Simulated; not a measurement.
Computed with DFT PBE, scalar-relativistic, plane waves, PAW. Settings: cutoff 420 eV, Γ-centred meshes spaced at most about 0.3 Å⁻¹, and about 0.25 Å⁻¹ or finer for metals (2π included), Gaussian smearing. No spin polarisation.

Temperature and zero-point effects are left out.

Two relaxed structures of Zr₄W:

A.

```xyz
5
Lattice="4.9666 0.0000 0.0000 0.0000 4.9666 0.0000 0.0000 0.0000 4.9666" Properties=species:S:1:pos:R:3 pbc="T T T"
Zr    2.4833    0.0000    0.0000
Zr    0.0000    2.4833    0.0000
Zr    0.0000    0.0000    2.4833
Zr    0.0000    0.0000    0.0000
W     2.4833    2.4833    2.4833
```

B.

```xyz
5
Lattice="3.8475 0.0000 0.0000 0.0000 3.8475 0.0000 0.0000 0.0000 7.6639" Properties=species:S:1:pos:R:3 pbc="T T T"
Zr    1.9238    1.9238    2.4915
Zr    0.0000    1.9238    0.0000
Zr    1.9238    1.9238    5.1724
Zr    1.9238    0.0000    0.0000
W     0.0000    0.0000    3.8320
```

Task: Which form is favoured at zero pressure, and by what margin per atom?

Result: B is lower, by 0.85 eV/atom. A has space group Pm-3m (No. 221), 24.5 Å³/atom and no gap on its mesh; B has space group P4/mmm (No. 123), 22.7 Å³/atom and no gap. Counting all near atoms (those within 1.25 times the shortest distance at each site; a plus sign parts nearer from farther groups; a slash parts the counts of unlike sites), A has Zr 2/6, W 12+8 and B has Zr 4+4/1+8, W 8. The denser one is the lower, and pressure would at first widen the difference. Even the lower one lies +0.79 eV/atom against the reference forms of the elements (uncorrected), so neither is stable at this level. In A, Zr on a site of symmetry 4/mmm is surrounded by 2 Zr at 2.48 Å, 4 W at 3.51 Å and 8 Zr at 3.51 Å; Zr on a site of symmetry m-3m is surrounded by 6 Zr at 2.48 Å; around W lie 12 Zr at 3.51 Å. In B, Zr on a site of symmetry 4mm is surrounded by 1 Zr at 2.68 Å, 4 W at 3.03 Å, 4 Zr at 3.15 Å and 4 Zr at 3.85 Å; Zr on a site of symmetry mmm is surrounded by 4 Zr at 2.72 Å, 4 Zr at 3.15 Å and 4 Zr at 3.85 Å; W is surrounded by 8 Zr at 3.03 Å. Both come from invented guesses.

Spin–orbit coupling, which can matter for W, is left out. Cells relaxed within their symmetry can be saddle points.
